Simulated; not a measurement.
input.yaml

```yaml
crystal:
  lattice:
    - [3.2077672255, 0.0, 0.0]
    - [0.0, 3.2077672255, 0.0]
    - [0.0, 0.0, 3.2077672255]
  atoms:
    - { symbol: Pb, position: [0.0, 0.0, 0.0] }
hamiltonian:
  xc: pbe
  pseudopotentials:
    kind: paw
    paw:
      Pb: "pseudopotentials/Pb.paw"
basis:
  ecutwfc: 420
  fft_grid_basis: typed
kpoints:
  mp_grid: { grid: [16, 16, 16], shift: [0, 0, 0] }
magnetization:
  spin_polarized: false
scf:
  occupations: { method: fermi_dirac, width: 0.1 }
output:
  stress: true
```

Output

```
Engine: dft, x86_64-unknown-linux-gnu
Pseudopotentials: kind: paw
Pseudopotential: Pb, paw, valence charge 14, recommended cutoff 420 eV (normal) 
Functional definition: PBE
  parameter kappa = 0.804
  parameter beta = 0.06672455060314922
  exchange = pbe_x(kappa = kappa, mu = beta*pi^2/3)
  correlation = pbe_c(beta = beta)
Crystal: 1 atoms, lattice volume = 33.007 Å³
Basis set: ecut = 420 eV, 619 PW (Γ)
Bands: 11, of which v1, the nominal top of the filled ones, is band 7 counted from 1 (6 counted from 0)
Symmetry: 48 space group operations
Space group: Pm-3m (ITA 221), of the structure as read, at distance tolerance 3.2e-5 Å
k-points: 165 of 4096
Non-local potential: Pb, projectors of the file, l = 0: 2, l = 1: 2, l = 2: 2, l = 3: 2
PAW form: soft (Blöchl's): semilocal exchange-correlation on the pseudo side does not see the compensation charge
PAW one-centre angular grid: Pb, 590 points (default); XC on 64 Gauss nodes
Initial density: superposition of atomic densities (neutral atoms: chi_scale 0, normalization atom), corrected by the library's trained network
Initial wavefunctions: pseudopotential atomic-orbital guess
Functional: x = pbe(κ = 0.804, μ = 0.2195149727645171), c = pbe(β = 0.06672455060314922)
SCF iter   1: F=—  HF=-11906.227531 eV  |F-HF|=—  |Δ(HF+E_count)|=         —  Δρ=5.35e-4  dr2=5.51e-5  ethr=1.77e-3  ⟨swp⟩=5.5  Hψ=11827  notcnv=0
SCF iter   2: F=—  HF=-11906.227004 eV  |F-HF|=—  |Δ(HF+E_count)|=   5.27e-4  Δρ=2.43e-4  dr2=1.28e-5  ethr=3.93e-7  ⟨swp⟩=2.3  Hψ=4466  notcnv=0
SCF iter   3: F=—  HF=-11906.227032 eV  |F-HF|=—  |Δ(HF+E_count)|=   2.84e-5  Δρ=1.21e-4  dr2=3.39e-6  ethr=9.16e-8  ⟨swp⟩=2.0  Hψ=2112  notcnv=0
iter 4 did not close the SCF: its close was put off for the readings that it lacked (scf_convergence_deferred on its scf_iter line)
SCF iter   4: F=-11906.227043 eV  HF=-11906.227043 eV  |F-HF|=5.42e-8  |Δ(HF+E_count)|=   1.04e-5  Δρ=1.57e-5  dr2=5.41e-8  ethr=2.42e-8  ⟨swp⟩=2.0  Hψ=2165  notcnv=0
iter 5 did not close the SCF: its close was put off for the readings that it lacked (scf_convergence_deferred on its scf_iter line)
SCF iter   5: F=-11906.227043 eV  HF=-11906.227043 eV  |F-HF|=5.36e-9  |Δ(HF+E_count)|=   7.19e-8  Δρ=5.35e-6  dr2=6.27e-9  ethr=3.86e-10  ⟨swp⟩=2.1  Hψ=2211  notcnv=0
SCF iter   6: F=-11906.227043 eV  HF=-11906.227043 eV  |F-HF|=2.11e-10  |Δ(HF+E_count)|=   2.75e-9  Δρ=1.14e-6  dr2=2.68e-10  ethr=4.48e-11  ⟨swp⟩=1.7  Hψ=5560  notcnv=0
SCF 1 converged in 6 iterations: F = -11906.227043 eV  dr2 = 2.68e-10
SCF converged after 6 iterations
Free energy (F): -11906.227043 eV
Harris-Foulkes:  -11906.227043 eV  (|F-HF|=2.11e-10)
Internal energy: -11906.205559 eV  (E = F + TS)
E sigma→0 (E₀):  -11906.216301 eV
Entropy (-TS):   -0.021484 eV (-21.484 meV/atom)
Fermi energy:    9.518081 eV
--- Per-component energies (eV) ---
  E_band       = -54.759324
  E_kinetic    = 289.520265
  E_local      = -1115.099341  (includes V_loc(G=0)·N_el)
  E_nonlocal   = 349.715434
  E_hartree    = 444.962602
  E_xc         = -220.273841
  E_vxc        = -131.941950  (∫ρ·V_xc dr)
  E_paw        = -10406.843018  (= ΣΔE_a)
  E_vpaw       = -336.878566  (= ΣTr[D̂ρ^β])
  E_aug_tail   = 0.000050  (compensation charges beyond the density's cutoff)
  E_ewald      = -1248.187710
  E_smearing   = -0.021484  (= −TS)
  E_closure    = -0.000000  (closes the sum)
  Σ components = -11906.227043   (vs F -11906.227043, Δ=0.00e0)
--- Stress (GPa, compression-positive) ---
        1.684116       0.000000       0.000000
        0.000000       1.684116      -0.000000
        0.000000       0.000000       1.684116
  P = ⅓ Tr σ = 1.6841 GPa (16.841 kbar)
```

The PBE equation of state behind this took 5 s of wall time on one thread (processor not recorded). The program was a development build.
